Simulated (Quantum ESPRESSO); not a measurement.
Wanted: the native input for a Quantum ESPRESSO 7.5 run.

```
Task                : single point
Functional          : PBE
Potentials or basis : SSSP 1.3 efficiency PBE
Cutoff              : 816 eV
Density cutoff      : 5987 eV
k mesh              : 8 × 8 × 8
Occupations         : fermi-dirac, width 0.05 eV
Spin                : no spin polarisation
Mixing beta         : 0.5
Most SCF iterations : 120
SCF threshold       : 4e-10 Ry
```

The system is HgS.

```
Hg S
1.0
     3.84237    0.00000    0.00000
    -1.92118    3.32759    0.00000
     0.00000    0.00000    3.49178
Hg S
1 1
Cartesian
  0.0000 0.0000 0.0000
  0.0000 2.2184 1.7459
```

The cell was built by a generator and needn't be a form met in nature.

These files were run (other wordings do the same):

pw.in

```
&CONTROL
  calculation = 'scf'
  prefix = 'pwscf'
  outdir = './tmp'
  pseudo_dir = './pseudo'
  tprnfor = .true.
  tstress = .true.
  disk_io = 'low'
/
&SYSTEM
  ibrav = 0
  nat = 2
  ntyp = 2
  ecutwfc = 60
  ecutrho = 440
  nbnd = 20
  occupations = 'smearing'
  smearing = 'fd'
  degauss = 0.00367493
/
&ELECTRONS
  conv_thr = 4d-10
  electron_maxstep = 120
  mixing_beta = 0.5
/
ATOMIC_SPECIES
Hg   200.5920 Hg_ONCV_PBE-1.0.oncvpsp.upf
S     32.0600 s_pbe_v1.4.uspp.F.UPF
CELL_PARAMETERS angstrom
   3.8423700000    0.0000000000    0.0000000000
  -1.9211800000    3.3275900000    0.0000000000
   0.0000000000    0.0000000000    3.4917800000
ATOMIC_POSITIONS crystal
Hg     0.0000000000    0.0000000000    0.0000000000
S      0.3333300000    0.6666700000    0.5000000000
K_POINTS automatic
8 8 8 0 0 0
```

pp_density.in

```
&INPUTPP
  prefix = 'pwscf'
  outdir = './tmp'
  filplot = 'density.dat'
  plot_num = 0
/
&PLOT
  nfile = 1
  filepp(1) = 'density.dat'
  iflag = 3
  output_format = 6
  fileout = 'density.cube'
/
```

pp_potential.in

```
&INPUTPP
  prefix = 'pwscf'
  outdir = './tmp'
  filplot = 'potential.dat'
  plot_num = 11
/
&PLOT
  nfile = 1
  filepp(1) = 'potential.dat'
  iflag = 3
  output_format = 6
  fileout = 'potential.cube'
/
```

Potentials or basis: SSSP 1.3 efficiency PBE.

The run is started by

```bash
$ OMP_NUM_THREADS=1 pw.x -in pw.in > pw.out
$ OMP_NUM_THREADS=1 pp.x -in pp_density.in > pp_density.out
$ OMP_NUM_THREADS=1 pp.x -in pp_potential.in > pp_potential.out
```

It gave:

| Property | Result |
| --- | --- |
| Pressure | -0.2 GPa |
| Band gap on the k mesh | none (metal or under the smearing width) |

Run time: 2.9 min on 1 thread of Arm Neoverse V1, on a shared host, peak memory 0.34 GiB.
